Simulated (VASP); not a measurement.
# TiTe (Fm-3m) in VASP: notebook

One crystal, TiTe, is run at these levels: PBE, LDA; tasks: band structure.

All numbers are computed with VASP 6.6.1; they aren't measurements. Logs are shortened: lines on timing, memory, paths and dates and some standing lists are left out, and cuts for length are marked.

## 1. The crystal as given

The structure is cubic, space group Fm-3m (No. 225). Conventional cell: a = 6.100 Å, b = 6.100 Å, c = 6.100 Å, α = 90.00°, β = 90.00°, γ = 90.00°. Ti (site symmetry m-3m) is surrounded by 6 Te at 3.05 Å. Te (site symmetry m-3m) has 6 Ti at 3.05 Å as nearest neighbours.

The cell comes from a database or a generator and needn't be the stable form of this composition.

## 2. Band structure, PBE

Input file POSCAR:

```
TiTe
1.0
    0.0000000000      3.0500668100      3.0500668100
    3.0500668100      0.0000000000      3.0500668100
    3.0500668100      3.0500668100      0.0000000000
Ti Te
1 1
Direct
    0.5000000000      0.5000000000      0.5000000000
    0.0000000000      0.0000000000      0.0000000000
```

Input file INCAR.step1:

```
SYSTEM = TiTe
PREC = Accurate
ENCUT = 520
EDIFF = 1E-6
ISMEAR = -1
SIGMA = 0.05
LREAL = .False.
LASPH = .True.
NELM = 60
ALGO = Fast
ISIF = 2
LWAVE = .False.
LCHARG = .True.
LMAXMIX = 4
GGA = PE
```

Input file KPOINTS.step1:

```
Automatic mesh
0
Gamma
  8 8 8
  0 0 0
```

Input file INCAR.step2:

```
SYSTEM = TiTe
PREC = Accurate
ENCUT = 520
EDIFF = 1E-6
ISMEAR = 0
SIGMA = 0.05
LREAL = .False.
LASPH = .True.
NELM = 60
ALGO = Fast
ISIF = 2
LWAVE = .False.
LCHARG = .False.
LMAXMIX = 4
GGA = PE
ICHARG = 11
```

Input file KPOINTS.step2:

```
path GXWKGLUWLK,UX
15
line-mode
reciprocal
 0.0000000000  0.0000000000  0.0000000000  G
 0.5000000000  0.0000000000  0.5000000000  X

 0.5000000000  0.0000000000  0.5000000000  X
 0.5000000000  0.2500000000  0.7500000000  W

 0.5000000000  0.2500000000  0.7500000000  W
 0.3750000000  0.3750000000  0.7500000000  K

 0.3750000000  0.3750000000  0.7500000000  K
 0.0000000000  0.0000000000  0.0000000000  G

 0.0000000000  0.0000000000  0.0000000000  G
 0.5000000000  0.5000000000  0.5000000000  L

 0.5000000000  0.5000000000  0.5000000000  L
 0.6250000000  0.2500000000  0.6250000000  U

 0.6250000000  0.2500000000  0.6250000000  U
 0.5000000000  0.2500000000  0.7500000000  W

 0.5000000000  0.2500000000  0.7500000000  W
 0.5000000000  0.5000000000  0.5000000000  L

 0.5000000000  0.5000000000  0.5000000000  L
 0.3750000000  0.3750000000  0.7500000000  K

 0.6250000000  0.2500000000  0.6250000000  U
 0.5000000000  0.0000000000  0.5000000000  X
```

Potentials or basis: VASP PAW PBE potentials, release 64 (Ti_sv, Te).

On the command line:

```bash
$ cat potpaw_PBE.64/Ti_sv/POTCAR potpaw_PBE.64/Te/POTCAR > POTCAR
$ cp INCAR.step1 INCAR
$ cp KPOINTS.step1 KPOINTS
$ mpirun -np 1 vasp_std > vasp.out
$ cp INCAR.step2 INCAR
$ cp KPOINTS.step2 KPOINTS
$ mpirun -np 1 vasp_std > vasp.out
```

OUTCAR:

```text
SYSTEM = TiTe
   PREC = Accurate
   ENCUT = 520
   EDIFF = 1E-6
   ISMEAR = 0
   LREAL = .False.
   LASPH = .True.
   NELM = 60
   ISIF = 2
   GGA = PE
   ICHARG = 11

 ion  position               nearest neighbor table
   1  0.500  0.500  0.500-   2 3.05   2 3.05   2 3.05   2 3.05   2 3.05   2 3.05
   2  0.000  0.000  0.000-   1 3.05   1 3.05   1 3.05   1 3.05   1 3.05   1 3.05

  LATTYP: Found a face centered cubic cell.
 ALAT       =     6.1001336200

  Lattice vectors:

 A1 = (   0.0000000000,   3.0500668100,   3.0500668100)
 A2 = (   3.0500668100,   0.0000000000,   3.0500668100)
 A3 = (   3.0500668100,   3.0500668100,   0.0000000000)

Analysis of symmetry for initial positions (statically):
=====================================================================
 Subroutine PRICEL returns:
 Original cell was already a primitive cell.

 Routine SETGRP: Setting up the symmetry group for a
 face centered cubic supercell.

 Subroutine GETGRP returns: Found 48 space group operations
 (whereof 48 operations were pure point group operations)
 out of a pool of 48 trial point group operations.

The static configuration has the point symmetry O_h .

Analysis of symmetry for dynamics (positions and initial velocities):
=====================================================================
 Subroutine PRICEL returns:
 Original cell was already a primitive cell.

 Routine SETGRP: Setting up the symmetry group for a
 face centered cubic supercell.

 Subroutine GETGRP returns: Found 48 space group operations
 (whereof 48 operations were pure point group operations)
 out of a pool of 48 trial point group operations.

The dynamic configuration has the point symmetry O_h .

 Subroutine INISYM returns: Found 48 space group operations
 (whereof 48 operations are pure point group operations),
 and found     1 'primitive' translations

----------------------------------------------------------------------------------------

                                     Primitive cell

  volume of cell :      56.7490

  direct lattice vectors                    reciprocal lattice vectors
     0.000000000  3.050066810  3.050066810    -0.163930835  0.163930835  0.163930835
     3.050066810  0.000000000  3.050066810     0.163930835 -0.163930835  0.163930835
     3.050066810  3.050066810  0.000000000     0.163930835  0.163930835 -0.163930835

  length of vectors
     4.313445849  4.313445849  4.313445849     0.283936536  0.283936536  0.283936536

  position of ions in fractional coordinates (direct lattice)
     0.500000000  0.500000000  0.500000000
     0.000000000  0.000000000  0.000000000

  ion indices of the primitive-cell ions
   primitive index   ion index
                 1           1
                 2           2

----------------------------------------------------------------------------------------

 KPOINTS: path GXWKGLUWLK,UX

Interpolating k-points between supplied coordinates.

 Line segments in fractional coordinates (reciprocal lattice):
    0.000000  0.000000  0.000000  ...  0.500000  0.000000  0.500000
    0.500000  0.000000  0.500000  ...  0.500000  0.250000  0.750000
    0.500000  0.250000  0.750000  ...  0.375000  0.375000  0.750000
    0.375000  0.375000  0.750000  ...  0.000000  0.000000  0.000000
    0.000000  0.000000  0.000000  ...  0.500000  0.500000  0.500000
    0.500000  0.500000  0.500000  ...  0.625000  0.250000  0.625000
    0.625000  0.250000  0.625000  ...  0.500000  0.250000  0.750000
    0.500000  0.250000  0.750000  ...  0.500000  0.500000  0.500000
    0.500000  0.500000  0.500000  ...  0.375000  0.375000  0.750000
    0.625000  0.250000  0.625000  ...  0.500000  0.000000  0.500000

 Generated    15 points on each line segment, for a total of    150 k-points:

 Following reciprocal coordinates:
            Coordinates               Weight
  0.000000  0.000000  0.000000      0.006667
  0.035714  0.000000  0.035714      0.006667
  0.071429  0.000000  0.071429      0.006667
  0.107143  0.000000  0.107143      0.006667
  0.142857  0.000000  0.142857      0.006667
  0.178571  0.000000  0.178571      0.006667
[... 16 lines left out ...]
  0.500000  0.125000  0.625000      0.006667
  0.500000  0.142857  0.642857      0.006667
 [... further k-points ...]
   k-points           NKPTS =    150   k-points in BZ     NKDIM =    150   number of bands    NBANDS=     13
   number of dos      NEDOS =    301   number of ions     NIONS =      2
   total plane-waves  NPLWV =  32768
   dimension x,y,z NGX =    32 NGY =   32 NGZ =   32
   dimension x,y,z NGXF=    64 NGYF=   64 NGZF=   64
   ions per type =               1   1
   NGX,Y,Z   is equivalent  to a cutoff of  12.33, 12.33, 12.33 a.u.
   NGXF,Y,Z  is equivalent  to a cutoff of  24.67, 24.67, 24.67 a.u.
 SYSTEM =  TiTe
   PREC   = accura    normal or accurate (medium, high low for compatibility)
   ISTART =      0    job   : 0-new  1-cont  2-samecut
   ICHARG =     11    charge: 1-file 2-atom 10-const
   ISPIN  =      1    spin polarized calculation?
   LNONCOLLINEAR =      F non collinear calculations
   LSORBIT =      F    spin-orbit coupling
   LASPH  =      T    aspherical Exc in radial PAW
   ENCUT  =  520.0 eV  38.22 Ry    6.18 a.u.   8.02  8.02  8.02*2*pi/ulx,y,z
   NELM   =     60;   NELMIN=  2; NELMDL=  0     # of ELM steps
   EDIFF  = 0.1E-05   stopping-criterion for ELM
   LREAL  =      F    real-space projection
   EDIFFG = 0.1E-04   stopping-criterion for IOM
   NSW    =      0    number of steps for IOM
   IBRION =     -1    ionic relax: 0-MD 1-quasi-New 2-CG
   NFREE  =      0    steps in history (QN), initial steepest desc. (CG)
   ISIF   =      2    stress and relaxation
   ISYM   =      2    0-nonsym 1-usesym 2-fastsym
   POTIM  = 0.5000    time-step for ionic-motion
   TEBEG  =    0.0;   TEEND  =   0.0 temperature during run
   PSTRESS=    0.0 pullay stress
   NELECT =      18.0000    total number of electrons
   NUPDOWN=      -1.0000    fix difference up-down
   EMIN   =  10.00;   EMAX   =-10.00  energy-range for DOS
   EFERMI =   0.00;   METHOD = LEGACY
   ISMEAR =     0;   SIGMA  =   0.05  broadening in eV -4-tet -1-fermi 0-gaus
   EFERMI_NEDOS =   21; number of points for ismear=-14 and -15
   IALGO  =     68    algorithm
   IMIX   =      4    mixing-type and parameters
     AMIX     =   0.40;   BMIX     =  1.00
     AMIX_MAG =   1.60;   BMIX_MAG =  1.00
  volume/ion in A,a.u.               =      28.37       191.48
  Fermi-wavevector in a.u.,A,eV,Ry     =   1.116468  2.109819 16.959676  1.246501
  Thomas-Fermi vector in A             =   2.253082
   LORBIT       =      0    0 simple, 1 ext, 2 COOP (PROOUT), +10 PAW based schemes
   GGA     = PE    functional components
   LHFCALC =     F    Hartree Fock is set to
   AEXX    =    0.0000 exact exchange contribution
   IVDW    =     0    specifies the selected vdW correction
   LEPSILON=     F    determine dielectric tensor
   LRPA    =     F    only Hartree local field effects (RPA)
 non-spin polarized calculation
 RMM-DIIS sequential band-by-band and
 Gauss-broadening in eV      SIGMA  =   0.05
  energy-cutoff  :      520.00
  volume of cell :       56.75
 maximum number of plane-waves:      1554

 number of electron      17.9999995 magnetization

 Free energy of the ion-electron system (eV)
  ---------------------------------------------------
  ext. energy  EPLUGINS =         0.00000000
  ---------------------------------------------------
  free energy    TOTEN  =       -11.14558353 eV

  energy without entropy =      -11.14170490  energy(sigma->0) =      -11.14364421

 E-fermi :   6.6253     XC(G=0):  -9.5546

 val. band max:        6.6156386913   @ k =   0.1071   0.0000   0.1071
 cond. band min:       6.6267704019   @ k =   0.2500   0.2500   0.2500
 fundamental gap:      0.0111317106
 Fermi energy:         6.6253436457

 k-point     1 :       0.0000    0.0000    0.0000
  band No.  band energies     occupation
      1     -51.2615      2.00000
      2     -27.5277      2.00000
      3     -27.5277      2.00000
      4     -27.5277      2.00000
      5      -5.8748      2.00000
      6       5.2000      2.00000
      7       5.2000      2.00000
      8       5.2000      2.00000
      9       6.2318      2.00000
     10       6.2318      2.00000
     11       6.2319      2.00000
     12       6.3729      2.00000
     13       6.3729      2.00000

 k-point     2 :       0.0357    0.0000    0.0357
  band No.  band energies     occupation
      1     -51.2615      2.00000
      2     -27.5278      2.00000
      3     -27.5277      2.00000
      4     -27.5277      2.00000
      5      -5.8625      2.00000
      6       4.9979      2.00000
      7       5.1431      2.00000
      8       5.1431      2.00000
      9       6.2199      2.00000
     10       6.2915      2.00000
     11       6.2915      2.00000
     12       6.3770      2.00000
     13       6.4986      1.99966

 k-point     3 :       0.0714    0.0000    0.0714
  band No.  band energies     occupation
      1     -51.2615      2.00000
      2     -27.5281      2.00000
      3     -27.5278      2.00000
      4     -27.5278      2.00000
      5      -5.8261      2.00000
      6       4.5754      2.00000
      7       5.0046      2.00000
      8       5.0046      2.00000
      9       6.1849      2.00000
     10       6.3890      2.00000
     11       6.4369      2.00000
     12       6.4369      2.00000
     13       6.7036      0.02694
[... 305 lines left out ...]
 k-point    23 :       0.5000    0.1250    0.6250
  band No.  band energies     occupation
      1     -51.2609      2.00000
      2     -27.5356      2.00000
      3     -27.5321      2.00000
      4     -27.5313      2.00000
      5      -4.8282      2.00000
      6       1.9356      2.00000
      7       3.1857      2.00000
      8       3.2179      2.00000
      9       6.0420      2.00000
     10       6.8787      0.00000
     11       7.1384      0.00000
     12       7.1955      0.00000
     13       7.3138      0.00000

 k-point    24 :       0.5000    0.1429    0.6429
  band No.  band energies     occupation
      1     -51.2609      2.00000
      2     -27.5354      2.00000
      3     -27.5323      2.00000
      4     -27.5313      2.00000
      5      -4.8208      2.00000
      6       1.9865      2.00000
      7       3.0685      2.00000
      8       3.1206      2.00000
      9       6.1726      2.00000
     10       6.8946      0.00000
     11       7.1155      0.00000
     12       7.1956      0.00000
     13       7.3149      0.00000

 [... further k-points ...]
[... 5 lines left out ...]
  --------------------------------------------------------------------------------------
  -------------------------------------------------------------------------------------
  Total       -6.2432631     -6.2432631     -6.2432631     -0.0000000     -0.0000000      0.0000000
  in kB     -176.2642226   -176.2642226   -176.2642226     -0.0000000     -0.0000000      0.0000000
  external PRESSURE =    -176.2642226 kB  Pullay stress =       0.0000000 kB

 VOLUME and BASIS-vectors are now :
 -----------------------------------------------------------------------------
  energy-cutoff  :      520.00
  volume of cell :       56.75
      direct lattice vectors                 reciprocal lattice vectors
     0.000000000  3.050066810  3.050066810    -0.163930835  0.163930835  0.163930835
     3.050066810  0.000000000  3.050066810     0.163930835 -0.163930835  0.163930835
     3.050066810  3.050066810  0.000000000     0.163930835  0.163930835 -0.163930835

 POSITION                                       TOTAL-FORCE (eV/Angst)
 -----------------------------------------------------------------------------------
      3.05007      3.05007      3.05007         0.000000     -0.000000      0.000000
      0.00000      0.00000      0.00000         0.000000      0.000000      0.000000
 -----------------------------------------------------------------------------------
    total drift:                                0.000000     -0.000000      0.000000

  FREE ENERGIE OF THE ION-ELECTRON SYSTEM (eV)
  ---------------------------------------------------
  free  energy   TOTEN  =       -11.1455835256 eV

  energy  without entropy=      -11.1417048954  energy(sigma->0) =      -11.14364421
```

Run time: 71 s. Hardware: 1 thread of Intel Xeon 6975P-C (Granite Rapids), shared host; peak memory 0.26 GiB.

Levels at the corners of the path, in eV from the Fermi level:
```csv
point,band 6,band 7,band 8,band 9,band 10,band 11,band 12,band 13
Γ,-1.50,-1.50,-1.50,-0.47,-0.47,-0.47,-0.33,-0.33
X,-4.93,-2.94,-2.94,-1.30,0.01,0.49,0.49,0.51
X,-4.93,-2.94,-2.94,-1.30,0.01,0.49,0.49,0.51
W,-4.27,-4.27,-3.88,0.12,0.12,0.24,0.49,0.60
W,-4.27,-4.27,-3.88,0.12,0.12,0.24,0.49,0.60
K,-4.60,-4.36,-3.12,-0.49,0.37,0.52,0.54,0.80
K,-4.60,-4.36,-3.12,-0.49,0.37,0.52,0.54,0.80
Γ,-1.50,-1.50,-1.50,-0.47,-0.47,-0.47,-0.33,-0.33
Γ,-1.50,-1.50,-1.50,-0.47,-0.47,-0.47,-0.33,-0.33
L,-5.69,-3.17,-3.17,0.26,0.26,0.41,2.08,2.37
L,-5.69,-3.17,-3.17,0.26,0.26,0.41,2.07,2.37
U,-4.60,-4.36,-3.12,-0.49,0.37,0.52,0.54,0.80
U,-4.60,-4.36,-3.12,-0.49,0.37,0.52,0.54,0.80
W,-4.27,-4.27,-3.88,0.12,0.12,0.24,0.49,0.60
W,-4.27,-4.27,-3.88,0.12,0.12,0.24,0.49,0.60
L,-5.69,-3.17,-3.17,0.26,0.26,0.41,2.07,2.37
L,-5.69,-3.17,-3.17,0.26,0.26,0.41,2.07,2.37
K,-4.60,-4.36,-3.12,-0.49,0.37,0.52,0.54,0.80
U,-4.60,-4.36,-3.12,-0.49,0.37,0.52,0.54,0.80
X,-4.93,-2.94,-2.94,-1.30,0.01,0.49,0.49,0.52
```

Caveat: the log is that of the step along the path at fixed density, whose energy, stress, charges and moments have no meaning; the bands computed are all filled at some k points, so no gap is given; spin-orbit coupling is left out, which moves the levels of the heavy elements.

## 3. Band structure, PBE, spin-orbit coupling, no magnetisation

Input file INCAR:

```
  ALGO = Normal
  EDIFF = 1E-7
  ENCUT = 520
  GGA = PE
  GGA_COMPAT = F
  ISIF = 2
  ISMEAR = -1
  LASPH = T
  LCHARG = F
  LMAXMIX = 4
  LNONCOLLINEAR = T
  LORBIT = 11
  LREAL = F
  LSORBIT = T
  LWAVE = F
  MAGMOM = 0 0 0 0 0 0
  NELM = 100
  PREC = Accurate
  SIGMA = 0.05
```

Input file KPOINTS:

```
k-points
0
Gamma
  6 6 6
```

POSCAR is that of step 2.

Input file KPOINTS_OPT:

```
path GXWKGLUWLK,UX
10
line-mode
reciprocal
 0.0000000000  0.0000000000  0.0000000000  G
 0.5000000000  0.0000000000  0.5000000000  X

 0.5000000000  0.0000000000  0.5000000000  X
 0.5000000000  0.2500000000  0.7500000000  W

 0.5000000000  0.2500000000  0.7500000000  W
 0.3750000000  0.3750000000  0.7500000000  K

 0.3750000000  0.3750000000  0.7500000000  K
 0.0000000000  0.0000000000  0.0000000000  G

 0.0000000000  0.0000000000  0.0000000000  G
 0.5000000000  0.5000000000  0.5000000000  L

 0.5000000000  0.5000000000  0.5000000000  L
 0.6250000000  0.2500000000  0.6250000000  U

 0.6250000000  0.2500000000  0.6250000000  U
 0.5000000000  0.2500000000  0.7500000000  W

 0.5000000000  0.2500000000  0.7500000000  W
 0.5000000000  0.5000000000  0.5000000000  L

 0.5000000000  0.5000000000  0.5000000000  L
 0.3750000000  0.3750000000  0.7500000000  K

 0.6250000000  0.2500000000  0.6250000000  U
 0.5000000000  0.0000000000  0.5000000000  X
```

Potentials or basis: VASP PAW PBE potentials, release 64 (Ti_sv, Te).

On the command line:

```bash
$ cat potpaw_PBE.64/Ti_sv/POTCAR potpaw_PBE.64/Te/POTCAR > POTCAR
$ mpirun -np 1 vasp_ncl > vasp.out
```

Wall time 95 s (1 thread of Intel Xeon 6975P-C (Granite Rapids), shared host); peak memory 0.33 GiB.

Results (log left out):

```
Free energy                                           : -11.2613 eV
Pressure                                              : -10.6 GPa
Valence electrons inside the program's atomic spheres : Ti 10.03; Te 3.39
```

(Continued in part 2 of 2.)
